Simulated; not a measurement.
System: NiF₂, 6 atoms in the cell.

```
Ni F
1.0
     4.65000    0.00000    0.00000
     0.00000    4.65000    0.00000
     0.00000    0.00000    3.08400
Ni F
2 4
Direct
  0.00000 0.00000 0.00000
  0.50000 0.50000 0.50000
  0.30400 0.30400 0.00000
  0.69600 0.69600 0.00000
  0.80400 0.19600 0.50000
  0.19600 0.80400 0.50000
```

All numbers below come from a development build, r²SCAN, all-electron LAPW, point nucleus.

k-mesh 4×4×6 Γ-centred; Fermi–Dirac smearing of 0.05 eV; starting moments Ni1 2, Ni2 -2 μB.

(1) How large is the gap on this mesh, is it direct, and where do the band edges lie (fractions of the reciprocal vectors of this cell)?

(2) List the levels near the gap for spin up at (0.000, 0.000, 0.000), (0.000, -0.500, 0.000), (0.000, -0.500, -0.500), (0.250, 0.250, 0.000), (0.250, 0.250, 0.333), (-0.500, -0.500, 0.000), in eV from the top of the valence band (v1 is the highest filled band, c1 the lowest empty one).

(3) List the levels near the gap for spin down at (0.000, 0.000, 0.000), (0.000, -0.500, 0.000), (0.000, -0.500, -0.500), (0.250, 0.250, 0.000), (0.250, 0.250, 0.333), (-0.500, -0.500, 0.000), in eV from the top of the valence band (v1 is the highest filled band, c1 the lowest empty one).

Answers

(1) 3.16 eV, indirect from (0.000, 0.000, 0.000) to (-0.500, -0.500, 0.000); the smallest direct gap is 3.22 eV.

(2) 
```json
{"k": "(0.000, 0.000, 0.000)", "v4": "-1.15", "v3": "-0.27", "v2": "-0.08", "v1": "0.00", "c1": "3.64", "c2": "3.77", "c3": "4.36"}
{"k": "(0.000, -0.500, 0.000)", "v4": "-0.70", "v3": "-0.48", "v2": "-0.45", "v1": "-0.14", "c1": "3.55", "c2": "3.74", "c3": "6.84"}
{"k": "(0.000, -0.500, -0.500)", "v4": "-0.86", "v3": "-0.42", "v2": "-0.27", "v1": "-0.11", "c1": "3.42", "c2": "3.78", "c3": "10.38"}
{"k": "(0.250, 0.250, 0.000)", "v4": "-0.91", "v3": "-0.48", "v2": "-0.08", "v1": "-0.07", "c1": "3.40", "c2": "3.74", "c3": "5.87"}
{"k": "(0.250, 0.250, 0.333)", "v4": "-0.90", "v3": "-0.40", "v2": "-0.30", "v1": "-0.19", "c1": "3.34", "c2": "3.59", "c3": "8.13"}
{"k": "(-0.500, -0.500, 0.000)", "v4": "-0.86", "v3": "-0.33", "v2": "-0.08", "v1": "-0.06", "c1": "3.16", "c2": "3.77", "c3": "8.35"}
```

(3) 
```csv
k,v4,v3,v2,v1,c1,c2,c3
"(0.000, 0.000, 0.000)",-1.15,-0.27,-0.08,0.00,3.64,3.77,4.36
"(0.000, -0.500, 0.000)",-0.70,-0.48,-0.45,-0.14,3.55,3.74,6.84
"(0.000, -0.500, -0.500)",-0.86,-0.42,-0.27,-0.11,3.42,3.78,10.38
"(0.250, 0.250, 0.000)",-0.71,-0.45,-0.27,-0.08,3.51,3.77,5.91
"(0.250, 0.250, 0.333)",-1.06,-0.37,-0.25,-0.19,3.42,3.73,8.03
"(-0.500, -0.500, 0.000)",-0.86,-0.33,-0.08,-0.06,3.16,3.77,8.35
```

A gap read on the mesh is an upper bound of this method's gap, since the mesh can miss a band edge. One magnetic order was tried; another may lie lower. Semilocal functionals give gaps that mostly lie well below measured ones.
